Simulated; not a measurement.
The calculation used DFT PBE, scalar-relativistic, plane waves, PAW. All cells share a 420 eV cutoff and Γ-centred k meshes spaced at most about 0.3 Å⁻¹ (about 0.25 or finer for metals, 2π included). No spin polarisation.

Temperature and zero-point effects are left out.

Compare these two cells of TaAlMo3, each relaxed at this level.

A. Space group Pm-3m (No. 221), cubic, a = 4.511 Å. Around Ta lie 12 Mo at 3.19 Å; Al has 6 Mo at 2.26 Å; Mo is surrounded by 2 Al at 2.26 Å, 4 Ta at 3.19 Å and 8 Mo at 3.19 Å.

B. Space group Pm-3m (No. 221), cubic, a = 4.747 Å. Ta has 6 Mo at 2.37 Å; Al is surrounded by 12 Mo at 3.36 Å; around Mo lie 2 Ta at 2.37 Å, 4 Al at 3.36 Å and 8 Mo at 3.36 Å.

Problem. Which arrangement of the elements on these sites is preferred, and by what margin?

Solution. A is lower, by 0.39 eV/atom. The two share one framework of sites and differ in which element sits where. A has the antiperovskite type, space group Pm-3m (No. 221), 18.4 Å³/atom and no gap on its mesh; B has the antiperovskite type, space group Pm-3m (No. 221), 21.4 Å³/atom and no gap. Counting all near atoms (those within 1.25 times the shortest distance at each site; a plus sign parts nearer from farther groups), A has Ta 12+8, Al 6, Mo 2 and B has Ta 6, Al 12+8, Mo 2. The denser one is the lower, and pressure would at first widen the difference. Even the lower one lies +1.38 eV/atom against the reference forms of the elements (uncorrected), so neither is stable at this level. Both come from invented guesses. Shaken at random and relaxed again, A falls into a cell with space group R3m (No. 160), 1.47 eV/atom lower and the lowest form computed, so it is a saddle point or a shallow minimum.

These runs have no spin–orbit coupling, which can matter for Ta.
